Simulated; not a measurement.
PbZrO3, cubic perovskite, relaxed with r2SCAN, was run under altered settings. All numbers are computed, without spin polarisation but where a row says otherwise.

```yaml
crystal:
  lattice:
    - [4.15953, 0.00000, 0.00000]
    - [0.00000, 4.15953, 0.00000]
    - [0.00000, 0.00000, 4.15953]
  atoms:
    - { symbol: Pb, position: [0.00000, 0.00000, 0.00000] }
    - { symbol: Zr, position: [0.50000, 0.50000, 0.50000] }
    - { symbol: O, position: [0.50000, 0.50000, 0.00000] }
    - { symbol: O, position: [0.50000, 0.00000, 0.50000] }
    - { symbol: O, position: [0.00000, 0.50000, 0.50000] }
```

The base run's other keys:
```yaml
kpoints:
  mp_grid: { grid: [4, 4, 4] }
hamiltonian:
  xc: hse06
scf:
  occupations: { method: fixed }
  n_extra_bands: 5
```

It takes 12 iterations with 1365 plane waves at 420 eV and 10 k points, and leaves a mean stress of -1.24 GPa. The gap over this mesh is 3.482 eV. It ran on 4 threads of Arm Neoverse N1, on a shared host.

Outcomes, with energy and stress as changes against the base:

| setting | outcome | ΔF (meV/atom) | Δ mean stress (GPa) | gap on the mesh (eV) | iterations | wall time |
| --- | --- | --- | --- | --- | --- | --- |
| PBE hybrid, exx coeff 0.05, unscreened | converged | – | +3.5 | 2.757 | 10 | 20 s |
| PBE hybrid, exx coeff 0.2, omega 0.1 1/Å | converged | – | +0.7 | 3.508 | 12 | 22 s |
| PBE hybrid, exx coeff -0.2, omega 0.5 1/Å | refused | – | – | – | – | 0.03 s |
| hamiltonian.dispersion: d3bj | converged | -323 | -3.7 | 3.482 | 12 | 22 s |

A dash marks a value that wasn't obtained or can't be compared. Stress is positive in compression. The base took 22 s.

- PBE hybrid, exx coeff 0.05, unscreened. That is 5 % exact exchange, at all ranges, against HSE06's 25 % screened at 0.208 1/Å. The mean stress moves by +3.5 GPa and the gap on the mesh by -0.725 eV (to 2.757). Totals of different functionals aren't comparable.
- PBE hybrid, exx coeff 0.2, omega 0.1 1/Å. That is 20 % exact exchange, screened with ω = 0.1 1/Å, against HSE06's 25 % screened at 0.208 1/Å. The mean stress moves by +0.7 GPa and the gap on the mesh by +0.026 eV (to 3.508). Totals of different functionals aren't comparable. The program warns that on this mesh the truncation of the exchange isn't bounded, so part of the change can be an error of the mesh.
- PBE hybrid, exx coeff -0.2, omega 0.5 1/Å. It is rejected at once. Error: invalid value for `hamiltonian.xc.exx.coeff`: must be finite and in (0, 1]; got -0.2
- hamiltonian.dispersion: d3bj. The free energy moves by -323 meV an atom, the mean stress by -3.7 GPa and the gap on the mesh by 0.000 eV (to 3.482). A pairwise correction adds to energy, forces and stress and leaves the bands alone.

Spin-orbit coupling is left out; in compounds of Pb, Bi, Tl or Hg it can lower a gap by up to about 1 eV, split its edges or invert the bands.

The stress of a hybrid is loosely converged in these runs.

The meshes of the hybrids are coarse, so their gaps aren't converged to the digits shown.
